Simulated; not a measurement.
## How far is PAW off for CsH?

```
Cs H
1.0
     5.34254    0.00000    0.00000
    -2.67127    4.62678    0.00000
     0.00000    0.00000    6.41277
Cs H
2 2
Direct
  0.33333 0.66667 0.93801
  0.66667 0.33333 0.43801
  0.33333 0.66667 0.43799
  0.66667 0.33333 0.93799
```

Atoms are numbered in the order listed.

The structure comes from a relaxation in the same program, started in the wurtzite type, and has space group P6_3/mmc. Whether it is a known phase or the ground state wasn't checked. The relaxation left the symmetry of that type.

No spin–orbit coupling, which matters for the heavy atoms here.

Levels of theory: DFT, PBE, PAW with the program's default frozen-core files, scalar-relativistic; DFT, PBE, all-electron PAW with datasets made for the crystal, scalar-relativistic; DFT, PBE, all-electron LAPW, scalar-relativistic.

For PAW: a Γ-centred 12×12×6 k mesh, Fermi–Dirac smearing of 0.05 eV, cutoff 420 eV, no spin polarisation. The crystal-made all-electron datasets (AE datasets) take a cutoff of 160 eV at this cell. LAPW targets a basis error of 1 meV/atom. The runs share mesh, smearing and spin set-up. Plane-wave (PAW) pressures include the program's estimate of the Pulay term.

Stress and pressure are positive in compression.

No spin–orbit coupling: at heavy atoms the gradients can be off by tens of per cent for that reason.

Levels count from the top of the valence band.

```
                             quantity     PAW  AE datasets    LAPW
                       pressure (GPa)    0.00         0.00    0.00
                        band gap (eV)   2.961        2.961   2.961
       highest filled level at H (eV)   0.000        0.000   0.000
         lowest empty level at H (eV)   3.611        3.611   3.611
       highest filled level at A (eV)  -0.593       -0.594  -0.594
         lowest empty level at A (eV)   4.179        4.179   4.179
       highest filled level at K (eV)  -0.401       -0.401  -0.401
         lowest empty level at K (eV)   3.284        3.284   3.284
field gradient Vzz at Cs1 (10²¹ V/m²)   -1.12        -1.11       –
```

Cost: 3 timed runs behind this (inputs of 4 atoms) needed 23 to 38 s of wall time each, on one thread (processor not recorded). The program was a development build.
